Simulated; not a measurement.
Input

```yaml
crystal:
  lattice:
    - [0.0, 2.8259683983, 2.8259683983]
    - [2.8259683983, 0.0, 2.8259683983]
    - [2.8259683983, 2.8259683983, 0.0]
  atoms:
    - { symbol: Re, position: [0.125, 0.125, 0.125] }
    - { symbol: Re, position: [0.875, 0.875, 0.875] }
hamiltonian:
  xc: pbe
  pseudopotentials:
    kind: paw_fr
    paw:
      Re: "pseudopotentials/Re.paw"
basis:
  ecutwfc: 420
  fft_grid_basis: typed
kpoints:
  mp_grid: { grid: [10, 10, 10], shift: [0, 0, 0] }
magnetization:
  noncollinear: true
  spin_orbit: true
scf:
  occupations: { method: fermi_dirac, width: 0.1 }
```

Output

```
Engine: dft, x86_64-unknown-linux-gnu
Pseudopotentials: kind: paw_fr
Pseudopotential: Re, paw_fr, valence charge 15, recommended cutoff 420 eV (normal) 
Functional definition: PBE
  parameter kappa = 0.804
  parameter beta = 0.06672455060314922
  exchange = pbe_x(kappa = kappa, mu = beta*pi^2/3)
  correlation = pbe_c(beta = beta)
non-collinear run that drives no moment, with spin-orbit: no starting moment large enough to seed its density (crystal.atoms[].spin), no starting occupations that ask for one, no magnetisation constraint and no magnetic field, so the semilocal B_xc is pinned to zero
Crystal: 2 atoms, lattice volume = 45.137 Å³
Basis set: ecut = 420 eV, 893 PW (Γ)
Bands: 38, of which v1, the nominal top of the filled ones, is band 30 counted from 1 (29 counted from 0)
Symmetry: 48 space group operations + 48 with time reversal
Magnetic group: BNS 227.129 (UNI 1631), of the structure as read, at distance tolerance 3.6e-5 Å
k-points: 47 of 1000
Projection manifold: j_resolved (fully-relativistic pseudo-atomic orbitals)
Non-local potential: Re, projectors of the file, l = 0: 3, l = 1: 4, l = 2: 4, l = 3: 2
PAW form: soft (Blöchl's): semilocal exchange-correlation on the pseudo side does not see the compensation charge
PAW one-centre angular grid: Re, 590 points (default); XC on 64 Gauss nodes
Initial density: superposition of atomic densities (chi_scale 0.1, normalization cell)
Initial wavefunctions: pseudopotential atomic-orbital guess
Functional: x = pbe(κ = 0.804, μ = 0.2195149727645171), c = pbe(β = 0.06672455060314922)
SCF iter   1: F=—  HF=-21786.877372 eV  |F-HF|=—  |Δ(HF+E_count)|=         —  Δρ=5.58e-2  dr2=8.37e-1  dr2_m=0.00e0 (ungated)  ethr=3.10e-3  |M|=0.00e0 ∫|m|=0.00e0 μB  |m|>n=0.0e0 m-floor=0.0e0 τ_xc=0.0e0  β_m=0.30  ⟨swp⟩=6.1  Hψ=3931  notcnv=0
spin=Noncollinear: Kerker preconditioning applied to the charge; magnetization (m_x, m_y, m_z) channels mix plain (no charge-response kernel on spin).
SCF iter   2: F=—  HF=-21786.807187 eV  |F-HF|=—  |Δ(HF+E_count)|=   7.02e-2  Δρ=4.32e-2  dr2=5.25e-1  dr2_m=0.00e0 (ungated)  ethr=2.79e-3  |M|=0.00e0 ∫|m|=0.00e0 μB  |m|>n=0.0e0 m-floor=0.0e0 τ_xc=0.0e0  β_m=0.61  ⟨swp⟩=1.0  Hψ=1081  notcnv=0
SCF iter   3: F=—  HF=-21786.676881 eV  |F-HF|=—  |Δ(HF+E_count)|=   1.30e-1  Δρ=3.93e-3  dr2=1.12e-2  dr2_m=0.00e0 (ungated)  ethr=1.75e-3  |M|=0.00e0 ∫|m|=0.00e0 μB  |m|>n=0.0e0 m-floor=0.0e0 τ_xc=0.0e0  β_m=0.82  ⟨swp⟩=2.7  Hψ=1436  notcnv=0  defer=4
SCF iter   4: F=—  HF=-21786.675380 eV  |F-HF|=—  |Δ(HF+E_count)|=   1.50e-3  Δρ=1.51e-3  dr2=1.54e-3  dr2_m=0.00e0 (ungated)  ethr=3.74e-5  |M|=0.00e0 ∫|m|=0.00e0 μB  |m|>n=0.0e0 m-floor=0.0e0 τ_xc=0.0e0  β_m=0.91  ⟨swp⟩=2.0  Hψ=1191  notcnv=0  defer=8
SCF iter   5: F=—  HF=-21786.675515 eV  |F-HF|=—  |Δ(HF+E_count)|=   1.35e-4  Δρ=5.10e-4  dr2=1.44e-4  dr2_m=0.00e0 (ungated)  ethr=5.14e-6  |M|=0.00e0 ∫|m|=0.00e0 μB  |m|>n=0.0e0 m-floor=0.0e0 τ_xc=0.0e0  β_m=0.96  ⟨swp⟩=2.3  Hψ=1139  notcnv=0  defer=8
SCF iter   6: F=—  HF=-21786.675601 eV  |F-HF|=—  |Δ(HF+E_count)|=   8.65e-5  Δρ=8.73e-5  dr2=2.11e-6  dr2_m=0.00e0 (ungated)  ethr=4.81e-7  |M|=0.00e0 ∫|m|=0.00e0 μB  |m|>n=0.0e0 m-floor=0.0e0 τ_xc=0.0e0  β_m=0.98  ⟨swp⟩=2.0  Hψ=1210  notcnv=0  defer=8
SCF iter   7: F=—  HF=-21786.675606 eV  |F-HF|=—  |Δ(HF+E_count)|=   5.12e-6  Δρ=1.39e-5  dr2=4.38e-8  dr2_m=0.00e0 (ungated)  ethr=3.33e-10  |M|=0.00e0 ∫|m|=0.00e0 μB  |m|>n=0.0e0 m-floor=0.0e0 τ_xc=0.0e0  β_m=0.99  ⟨swp⟩=1.8  Hψ=2424  notcnv=0
SCF iter   8: F=-21786.675606 eV  HF=-21786.675606 eV  |F-HF|=1.48e-9  |Δ(HF+E_count)|=   1.57e-7  Δρ=2.03e-6  dr2=1.32e-9  dr2_m=0.00e0 (ungated)  ethr=1.46e-10  |M|=0.00e0 ∫|m|=0.00e0 μB  |m|>n=0.0e0 m-floor=0.0e0 τ_xc=0.0e0  ⟨swp⟩=1.0  Hψ=2306  notcnv=0
SCF 1 converged in 8 iterations: F = -21786.675606 eV  dr2 = 1.32e-9
SCF converged after 8 iterations
Magnetization: |M| = 0.0000 μB,  M = (+0.0000, +0.0000, +0.0000) μB
Absolute magnetization: 0.0000 μB (∫|m|)
  site 0: m = (+0.0000, +0.0000, +0.0000) μB, |m| = 0.0000 μB  (R = 1.01 Å)
  site 1: m = (+0.0000, +0.0000, +0.0000) μB, |m| = 0.0000 μB  (R = 1.01 Å)
Free energy (F): -21786.675606 eV
Harris-Foulkes:  -21786.675606 eV  (|F-HF|=1.48e-9)
Internal energy: -21786.631763 eV  (E = F + TS)
E sigma→0 (E₀):  -21786.653685 eV
Entropy (-TS):   -0.043843 eV (-21.921 meV/atom)
Fermi energy:    13.911831 eV
--- Per-component energies (eV) ---
  E_band       = -435.941439
  E_kinetic    = 1075.242524
  E_local      = -2683.593871  (includes V_loc(G=0)·N_el)
  E_nonlocal   = 92.784884
  E_hartree    = 983.373390
  E_xc         = -800.723260
  E_vxc        = -600.606808  (∫ρ·V_xc dr)
  E_paw        = -17365.783373  (= ΣΔE_a)
  E_vpaw       = -286.516479  (= ΣTr[D̂ρ^β])
  E_aug_tail   = -0.000151  (compensation charges beyond the density's cutoff)
  E_ewald      = -3087.931907
  E_smearing   = -0.043843  (= −TS)
  E_closure    = 0.000000  (closes the sum)
  Σ components = -21786.675606   (vs F -21786.675606, Δ=0.00e0)
```

Run time: the run behind this (2 atoms in its input) took 19 s of wall time on one thread (processor not recorded). The program was a development build.
